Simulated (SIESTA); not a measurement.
CoHBr:

```
Co H Br
1.0
     4.02709    0.00000    0.00000
    -2.01354    3.48756    0.00000
     0.00000    0.00000    3.61788
Co H Br
1 1 1
Direct
  0.33333 0.66667 0.00000
  0.00000 0.00000 0.50000
  0.66667 0.33333 0.50000
```

The cell was built by a generator and needn't be a form met in nature.

- Program: SIESTA 5.4.2
- Task: relaxation of cell and atoms
- Functional: LDA
- Potentials or basis: PseudoDojo 0.4 standard (LDA files)
- Basis: DZP (energy shift 0.002 Ry)
- Grid cutoff: 800 Ry
- Energy shift: 0.002 Ry
- k mesh: 6 × 6 × 5
- Occupations: fermi-dirac, width 0.05 eV
- Spin: collinear spin, ferromagnetic start
- Starting moments: [2.0, 0.0, 0.0] μB

At the start: pressure -12.8 GPa; volume 16.94 Å³/atom.

Q: How do energy, volume and symmetry change on relaxing?

A: Over 16 steps the energy falls by 338.3 meV/atom and the volume is 11.93 Å³/atom (-29.6 %); space group P-6m2 (No. 187, to 0.05 Å); moment 1.50 μB per cell.

The path:
```
step  energy change (eV)  largest force (eV/Å)  pressure (GPa)  volume (Å³)
   1              0.0000                0.0000          -12.76        50.81
   2             -0.1460                0.0000          -12.45        49.13
   3             -0.3243                0.0000          -11.86        47.02
   4             -0.4886                0.0000          -11.04        44.97
   5             -0.6378                0.0000          -10.05        42.98
   6             -0.7705                0.0000           -8.66        41.04
   7             -0.8793                0.0000           -6.62        39.16
   8             -0.9568                0.0000           -3.81        37.33
   9             -0.9940                0.0000           -0.03        35.56
  10             -0.9806                0.0000            4.70        33.85
  11             -0.9955                0.0000            0.74        35.26
  12             -1.0140                0.0000            0.76        35.41
  13             -1.0044                0.0000            0.58        35.53
  14             -1.0145                0.0000            0.77        35.44
  15             -0.9874                0.0000           -4.00        37.75
  16             -1.0150                0.0000            0.00        35.79
```

Final structure:
```yaml
crystal:
  lattice:
    - [3.73277, 0.00000, 0.00000]
    - [-1.86638, 3.23267, 0.00000]
    - [0.00000, 0.00000, 2.96601]
  atoms:
    - { symbol: Co, position: [0.33333, 0.66667, 0.00000] }
    - { symbol: H, position: [0.00000, 0.00000, 0.50000] }
    - { symbol: Br, position: [0.66667, 0.33333, 0.50000] }
```

Caveat: semicore shells carry a single zeta, which can move pressures by several GPa and volumes by a few percent; the volume moved by over 15 %; the basis of atomic orbitals isn't converged, which shifts pressures, moduli and gaps.

Time and hardware: the LDA cell relaxation behind this (3 atoms in its input) took 17 min (wall time) on one thread of Arm Neoverse V1. Launch command: `siesta < CoHBr.fdf > CoHBr.out 2>&1`. The host was shared with other jobs, which can slow a run.
